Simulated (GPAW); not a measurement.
CuO:

```
Cu O
1.0
     3.17953    0.00000    0.00000
    -1.58977    2.75356    0.00000
     0.00000    0.00000    4.43149
Cu O
2 2
Direct
  0.00000 0.00000 0.00000
  0.00000 0.00000 0.50000
  0.33333 0.66667 0.25000
  0.66667 0.33333 0.75000
```

Measurements of this composition are mostly on another form, of space group No. 15.

Base run:

- Program: GPAW 26.7.0
- Functional: PBEsol
- Potentials or basis: PAW data sets generated in the run's folder for this functional
- Cutoff: 800 eV
- Basis: pw
- k mesh: 8 × 8 × 5
- Occupations: fermi-dirac, width 0.05 eV
- Spin: no spin polarisation

Its results: band gap on the k mesh none (metal or under the smearing width); pressure -0.9 GPa.

After a change of settings the same cell gave: band gap on the k mesh none (metal or under the smearing width); pressure 13.8 GPa. Which change was it?
A. functional from PBEsol to AM05
B. functional from PBEsol to LDA; potentials or basis from PAW data sets generated in the run's folder for this functional to the program's PAW data sets (release 1.2.1) made for this functional
C. functional from PBEsol to BLYP

C.

BLYP binds less tightly than PBEsol, so the same cell stands under more pressure.

Caveats: with this Cu data set, volumes or pressures lay over 1.5 % or 2 GPa off other programs in two to four cells of ten; the run has no spin polarisation; semilocal functionals often make such compounds metallic where correlation or magnetic order opens a gap, which also shifts bond lengths.

Runs at the PBE level aren't shown here.

Time and hardware: 8 timed runs behind this (inputs of 4 atoms) took 47 s to 7.3 min of wall time each (median 59 s), on one thread of Arm Neoverse V2. Of these: BLYP single point, 50 s; LDA single point, 55 s; PBEsol single point, 61 s; AM05 single point, 62 s. Each time covers all that its run computed. The hosts were shared, so the times are rough.
